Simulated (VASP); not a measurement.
# GaP in VASP: work function with PBE

Aim: the work function of GaP with PBE.

All numbers are computed with VASP 6.6.1; they aren't measurements. Logs are shortened: lines on timing, memory, paths and dates and some standing lists are left out, and cuts for length are marked.

## (1) Starting point

The cell holds a slab with vacuum, 8 atoms: a = 3.893 Å, b = 5.505 Å, c = 20.389 Å, α = 90.00°, β = 90.00°, γ = 90.00°.

The cell was built by a generator and needn't be a form met in nature.

## (2) Work function, PBE

File INCAR:

```
PREC = Accurate
ENCUT = 520
EDIFF = 1E-6
ISMEAR = 0
SIGMA = 0.05
LREAL = False
LASPH = True
NELM = 80
ALGO = Normal
ISIF = 2
LWAVE = False
LCHARG = True
LDIPOL = True
IDIPOL = 3
DIPOL = 0.5 0.5 0.500
GGA = PE
LVHAR = True
LVACPOTAV = True
KPAR = 2
```

File KPOINTS:

```
regular mesh
0
Gamma
  9 6 1
```

File POSCAR:

```
GaP                                     
1.0
    3.8928208300      0.0000000000      0.0000000000
    0.0000000000      5.5052800000      0.0000000000
    0.0000000000      0.0000000000     20.3892400000
  Ga              P             
     4     4
Direct
     0.0000000000000000    0.0456338948935726    0.3781080768222369
     0.5000000000000000    0.4756836875768081    0.4467110458702739
     0.0000000000000000    0.9756836875768081    0.5532889541297262
     0.5000000000000000    0.5456338948935726    0.6218919231777630
     0.5000000000000000    0.2519492525992815    0.3461971194717268
     0.0000000000000000    0.7267331649303379    0.4543057516501404
     0.5000000000000000    0.2267331649303379    0.5456942483498598
     0.0000000000000000    0.7519492525992815    0.6538028805282732
```

Potentials or basis: VASP PAW PBE potentials, release 64 (Ga_d, P).

Run with:

```
$ cat potpaw_PBE.64/Ga_d/POTCAR potpaw_PBE.64/P/POTCAR > POTCAR
$ mpirun -np 2 vasp_std > vasp.out
```

OUTCAR:

```text
PREC = Accurate
   ENCUT = 520
   EDIFF = 1E-6
   ISMEAR = 0
   LREAL = False
   LASPH = True
   NELM = 80
   ISIF = 2
   GGA = PE

 ion  position               nearest neighbor table
   1  0.000  0.046  0.378-   6 2.34   5 2.35   5 2.35
   2  0.500  0.476  0.447-   5 2.39   6 2.39   6 2.39   7 2.44
   3  0.000  0.976  0.553-   8 2.39   7 2.39   7 2.39   6 2.44
   4  0.500  0.546  0.622-   7 2.34   8 2.35   8 2.35
   5  0.500  0.252  0.346-   1 2.35   1 2.35   2 2.39
   6  0.000  0.727  0.454-   1 2.34   2 2.39   2 2.39   3 2.44
   7  0.500  0.227  0.546-   4 2.34   3 2.39   3 2.39   2 2.44
   8  0.000  0.752  0.654-   4 2.35   4 2.35   3 2.39

  LATTYP: Found a simple orthorhombic cell.
 ALAT       =     3.8928208300
 B/A-ratio  =     1.4142135589
 C/A-ratio  =     5.2376517930

  Lattice vectors:

 A1 = (   3.8928208300,   0.0000000000,   0.0000000000)
 A2 = (   0.0000000000,   5.5052800000,   0.0000000000)
 A3 = (   0.0000000000,   0.0000000000,  20.3892400000)

Analysis of symmetry for initial positions (statically):
=====================================================================
 Subroutine PRICEL returns:
 Original cell was already a primitive cell.

 Routine SETGRP: Setting up the symmetry group for a
 simple orthorhombic supercell.

 Subroutine GETGRP returns: Found  4 space group operations
 (whereof  2 operations were pure point group operations)
 out of a pool of  8 trial point group operations.

The static configuration has the point symmetry C_1h.
 The point group associated with its full space group is C_2v.

Analysis of symmetry for dynamics (positions and initial velocities):
=====================================================================
 Subroutine PRICEL returns:
 Original cell was already a primitive cell.

 Routine SETGRP: Setting up the symmetry group for a
 simple orthorhombic supercell.

 Subroutine GETGRP returns: Found  4 space group operations
 (whereof  2 operations were pure point group operations)
 out of a pool of  8 trial point group operations.

The dynamic configuration has the point symmetry C_1h.
 The point group associated with its full space group is C_2v.

 Subroutine INISYM returns: Found  4 space group operations
 (whereof  2 operations are pure point group operations),
 and found     1 'primitive' translations

----------------------------------------------------------------------------------------

                                     Primitive cell

  volume of cell :     436.9632

  direct lattice vectors                    reciprocal lattice vectors
     3.892820830  0.000000000  0.000000000     0.256883130  0.000000000  0.000000000
     0.000000000  5.505280000  0.000000000     0.000000000  0.181643804  0.000000000
     0.000000000  0.000000000 20.389240000     0.000000000  0.000000000  0.049045477

  length of vectors
     3.892820830  5.505280000 20.389240000     0.256883130  0.181643804  0.049045477

  position of ions in fractional coordinates (direct lattice)
     0.000000000  0.045633895  0.378108077
     0.500000000  0.475683688  0.446711046
     0.000000000  0.975683688  0.553288954
     0.500000000  0.545633895  0.621891923
     0.500000000  0.251949253  0.346197119
     0.000000000  0.726733165  0.454305752
     0.500000000  0.226733165  0.545694248
     0.000000000  0.751949253  0.653802881

  ion indices of the primitive-cell ions
   primitive index   ion index
                 1           1
                 2           2
                 3           3
                 4           4
                 5           5
                 6           6
                 7           7
                 8           8

----------------------------------------------------------------------------------------

 KPOINTS: regular mesh

Automatic generation of k-mesh.
 Grid dimensions read from file:
 generate k-points for:    9    6    1

 Generating k-lattice:

  Cartesian coordinates                     Fractional coordinates (reciprocal lattice)
     0.028542570  0.000000000  0.000000000     0.111111111  0.000000000  0.000000000
     0.000000000  0.030273967  0.000000000     0.000000000  0.166666667  0.000000000
     0.000000000  0.000000000  0.049045477     0.000000000  0.000000000  1.000000000

  Length of vectors
     0.028542570  0.030273967  0.049045477

  Shift w.r.t. Gamma in fractional coordinates (k-lattice)
     0.000000000  0.000000000  0.000000000

 Subroutine IBZKPT returns following result:
 ===========================================

 Found     20 irreducible k-points:

 Following reciprocal coordinates:
            Coordinates               Weight
  0.000000  0.000000  0.000000      1.000000
  0.111111  0.000000  0.000000      2.000000
  0.222222  0.000000  0.000000      2.000000
  0.333333  0.000000  0.000000      2.000000
  0.444444  0.000000  0.000000      2.000000
  0.000000  0.166667  0.000000      2.000000
[... 12 lines left out ...]
  0.333333  0.500000  0.000000      2.000000
  0.444444  0.500000  0.000000      2.000000
   k-points           NKPTS =     20   k-points in BZ     NKDIM =     20   number of bands    NBANDS=     43
   number of dos      NEDOS =    301   number of ions     NIONS =      8
   total plane-waves  NPLWV = 201600
   dimension x,y,z NGX =    30 NGY =   42 NGZ =  160
   dimension x,y,z NGXF=    60 NGYF=   84 NGZF=  320
   ions per type =               4   4
   NGX,Y,Z   is equivalent  to a cutoff of  12.81, 12.68, 13.05 a.u.
   NGXF,Y,Z  is equivalent  to a cutoff of  25.62, 25.37, 26.09 a.u.
 SYSTEM =  unknown system
   PREC   = accura    normal or accurate (medium, high low for compatibility)
   ISTART =      0    job   : 0-new  1-cont  2-samecut
   ICHARG =      2    charge: 1-file 2-atom 10-const
   ISPIN  =      1    spin polarized calculation?
   LNONCOLLINEAR =      F non collinear calculations
   LSORBIT =      F    spin-orbit coupling
   LASPH  =      T    aspherical Exc in radial PAW
   ENCUT  =  520.0 eV  38.22 Ry    6.18 a.u.   7.24 10.24 37.91*2*pi/ulx,y,z
   NELM   =     80;   NELMIN=  2; NELMDL= -5     # of ELM steps
   EDIFF  = 0.1E-05   stopping-criterion for ELM
   LREAL  =      F    real-space projection
   EDIFFG = 0.1E-04   stopping-criterion for IOM
   NSW    =      0    number of steps for IOM
   IBRION =     -1    ionic relax: 0-MD 1-quasi-New 2-CG
   NFREE  =      0    steps in history (QN), initial steepest desc. (CG)
   ISIF   =      2    stress and relaxation
   ISYM   =      2    0-nonsym 1-usesym 2-fastsym
   POTIM  = 0.5000    time-step for ionic-motion
   TEBEG  =    0.0;   TEEND  =   0.0 temperature during run
   PSTRESS=    0.0 pullay stress
   NELECT =      72.0000    total number of electrons
   NUPDOWN=      -1.0000    fix difference up-down
   EMIN   =  10.00;   EMAX   =-10.00  energy-range for DOS
   EFERMI =   0.00;   METHOD = LEGACY
   ISMEAR =     0;   SIGMA  =   0.05  broadening in eV -4-tet -1-fermi 0-gaus
   EFERMI_NEDOS =   21; number of points for ismear=-14 and -15
   IALGO  =     38    algorithm
   IMIX   =      4    mixing-type and parameters
     AMIX     =   0.40;   BMIX     =  1.00
     AMIX_MAG =   1.60;   BMIX_MAG =  1.00
  volume/ion in A,a.u.               =      54.62       368.60
  Fermi-wavevector in a.u.,A,eV,Ry     =   0.897506  1.696040 10.959725  0.805517
  Thomas-Fermi vector in A             =   2.020099
   LORBIT       =      0    0 simple, 1 ext, 2 COOP (PROOUT), +10 PAW based schemes
   GGA     = PE    functional components
   LHFCALC =     F    Hartree Fock is set to
   AEXX    =    0.0000 exact exchange contribution
   IVDW    =     0    specifies the selected vdW correction
   LEPSILON=     F    determine dielectric tensor
   LRPA    =     F    only Hartree local field effects (RPA)
 non-spin polarized calculation
 Gauss-broadening in eV      SIGMA  =   0.05
  energy-cutoff  :      520.00
  volume of cell :      436.96
 maximum number of plane-waves:     11813
 NGX is ok and might be reduce to    30
   NGX = 15   NGY = 21   NGZ = 75

 number of electron      71.9999982 magnetization

 dipolmoment           0.000000      0.000000      0.000000 electrons x Angstroem

 Free energy of the ion-electron system (eV)
  ---------------------------------------------------
  ext. energy  EPLUGINS =         0.00000000
  ---------------------------------------------------
  free energy    TOTEN  =       -34.55048417 eV

  energy without entropy =      -34.55048417  energy(sigma->0) =      -34.55048417

 E-fermi :  -1.4244     XC(G=0):  -4.4140

 val. band max:       -1.6950817547   @ k =   0.0000   0.0000   0.0000
 cond. band min:      -0.3949306080   @ k =   0.4444   0.0000   0.0000
 fundamental gap:      1.3001511467
 Fermi energy:        -1.4243796633

 k-point     1 :       0.0000    0.0000    0.0000
  band No.  band energies     occupation
      1     -16.3392      2.00000
      2     -16.3358      2.00000
      3     -16.2448      2.00000
      4     -16.2400      2.00000
      5     -16.1994      2.00000
      6     -16.1972      2.00000
[... 35 lines left out ...]
     42       2.0959      0.00000
     43       2.6433      0.00000

 k-point     2 :       0.1111    0.0000    0.0000
  band No.  band energies     occupation
      1     -16.3368      2.00000
      2     -16.3334      2.00000
      3     -16.2444      2.00000
      4     -16.2399      2.00000
      5     -16.2022      2.00000
      6     -16.2006      2.00000
[... 35 lines left out ...]
     42       2.0951      0.00000
     43       2.5533      0.00000

 k-point     3 :       0.2222    0.0000    0.0000
  band No.  band energies     occupation
      1     -16.3313      2.00000
      2     -16.3278      2.00000
      3     -16.2432      2.00000
      4     -16.2396      2.00000
      5     -16.2105      2.00000
      6     -16.2094      2.00000
[... 735 lines left out ...]
      6     -16.2197      2.00000
[... 35 lines left out ...]
     42       2.5614      0.00000
     43       3.1317      0.00000

 k-point    20 :       0.4444    0.5000    0.0000
  band No.  band energies     occupation
      1     -16.3141      2.00000
      2     -16.3141      2.00000
      3     -16.2348      2.00000
      4     -16.2348      2.00000
      5     -16.2284      2.00000
      6     -16.2284      2.00000
[... 35 lines left out ...]
     42       2.3303      0.00000
     43       3.1814      0.00000

------------------------ aborting loop because EDIFF is reached ----------------------------------------

  FORCE on cell =-STRESS in cart. coord.  units (eV):
  Direction    XX          YY          ZZ          XY          YZ          ZX
  --------------------------------------------------------------------------------------
  -------------------------------------------------------------------------------------
  Total       -2.2217268     -0.6247154     -0.0089541      0.0000000      0.0000000      0.0000000
  in kB       -8.1462244     -2.2905929     -0.0328311      0.0000000      0.0000000      0.0000000
  external PRESSURE =      -3.4898828 kB  Pullay stress =       0.0000000 kB

 VOLUME and BASIS-vectors are now :
 -----------------------------------------------------------------------------
  energy-cutoff  :      520.00
  volume of cell :      436.96
      direct lattice vectors                 reciprocal lattice vectors
     3.892820830  0.000000000  0.000000000     0.256883130  0.000000000  0.000000000
     0.000000000  5.505280000  0.000000000     0.000000000  0.181643804  0.000000000
     0.000000000  0.000000000 20.389240000     0.000000000  0.000000000  0.049045477

 POSITION                                       TOTAL-FORCE (eV/Angst)
 -----------------------------------------------------------------------------------
      0.00000      0.25123      7.70934         0.000000     -0.002377      0.014085
      1.94641      2.61877      9.10810         0.000000     -0.004148      0.004407
      0.00000      5.37141     11.28114         0.000000     -0.004148     -0.004407
      1.94641      3.00387     12.67990         0.000000     -0.002377     -0.014085
      1.94641      1.38705      7.05870         0.000000      0.007807     -0.016551
      0.00000      4.00087      9.26295         0.000000     -0.001282      0.007980
      1.94641      1.24823     11.12629         0.000000     -0.001282     -0.007980
      0.00000      4.13969     13.33054         0.000000      0.007807      0.016551
 -----------------------------------------------------------------------------------
    total drift:                                0.000000     -0.002185     -0.000025

  FREE ENERGIE OF THE ION-ELECTRON SYSTEM (eV)
  ---------------------------------------------------
  free  energy   TOTEN  =       -34.5504841729 eV

  energy  without entropy=      -34.5504841729  energy(sigma->0) =      -34.55048417

 vacuum level on the upper side and lower side of the slab         3.682         3.682
```

Run time: 3 min. Hardware: 2 MPI ranks of Intel Xeon 6975P-C (Granite Rapids), shared host; peak memory 0.61 GiB.

What came out:

```
Free energy                            : -34.5505 eV
Largest force                          : 0.018 eV/Å
Band gap on the k mesh                 : 1.30 eV, indirect (least direct gap 1.87 eV)
Ionisation potential of the upper face : 5.38 eV
```

Forces on the atoms (eV/Å):
```
Ga   0.000 -0.002  0.014
Ga   0.000 -0.004  0.004
Ga   0.000 -0.004 -0.004
Ga   0.000 -0.002 -0.014
P    0.000  0.008 -0.017
P    0.000 -0.001  0.008
P    0.000 -0.001 -0.008
P    0.000  0.008  0.017
```

Levels at points of the mesh, in eV from the valence-band top:
```
           k point  band 32  band 33  band 34  band 35  band 36  band 37  band 38  band 39  band 40  band 41
(0.00, 0.00, 0.00)    -1.43    -0.63    -0.52    -0.48     0.00     1.87     1.90     2.27     2.51     3.34
(0.00, 0.50, 0.00)    -1.32    -0.94    -0.94    -0.71    -0.71     1.74     1.74     2.50     2.50     3.82
```
